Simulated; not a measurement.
The calculation used an electronic-structure code, DFT PBE, scalar-relativistic, plane waves, PAW. All cells share a 420 eV cutoff and Γ-centred k meshes spaced about 0.3 Å⁻¹ or finer (0.25 for metals, 2π included). These runs have no spin polarisation.

All energies are static (0 K, no zero-point motion).

Two relaxed structures of TiPdSe2:

A.

```
Ti Pd Se
1.0
     3.67751    0.00000    0.00000
    -1.83875    3.18481    0.00000
     0.00000    0.00000    6.28909
Ti Pd Se
1 1 2
Cartesian
  0.0000 0.0000 3.1445
  0.0000 0.0000 0.0000
  1.8388 1.0616 4.6545
  0.0000 2.1232 1.6346
```

B.

```
Ti Pd Se
1.0
     3.89534    0.00000    0.00000
    -1.94767    3.37346    0.00000
     0.00000    0.00000    6.31354
Ti Pd Se
1 1 2
Cartesian
  0.0000 2.2490 0.0928
  0.0000 0.0000 2.4026
  1.9477 1.1245 1.4033
  0.0000 0.0000 4.9403
```

Problem. Which is lower in energy, and by how much?

Solution. A is lower, by 91 meV/atom. A has space group P-3m1 (No. 164), 18.4 Å³/atom and no gap on its mesh; B has space group P3m1 (No. 156), 20.7 Å³/atom and a gap of 0.06 eV. Counting Se atoms around Pd and Ti (those within 1.25 times the shortest such distance or 1.15 times the sum of covalent radii), A has Ti 6, Pd 6 and B has Ti 6, Pd 4. The denser one is the lower, and pressure would at first widen the difference. Both come from trial cells of a structure search, whose lowest cell (P-4m2, 26.7 Å³/atom) lies 86 meV/atom below the lower of the two.

Trial moments fell under 0.15 μB along the way in P3m1; another start might hold them. Small gaps are read on the mesh alone, and bands can cross between its points. Cells relaxed within their symmetry can be saddle points. Some types were kept out of the candidates beforehand, so the set may lack a known form.

Timing: 4 of the runs behind this (PBE cell relaxation; inputs of 4 atoms) needed 31 to 83 s of wall time each, on one thread of Intel Xeon 6975P-C (Granite Rapids). Launch command: `dft run input.yaml --threads 1 --pin off --max-ram 2560MiB --backend cpu --events-out ev --progress --plain --runs-dir out`. The hosts were shared with other jobs. The program was a development build.
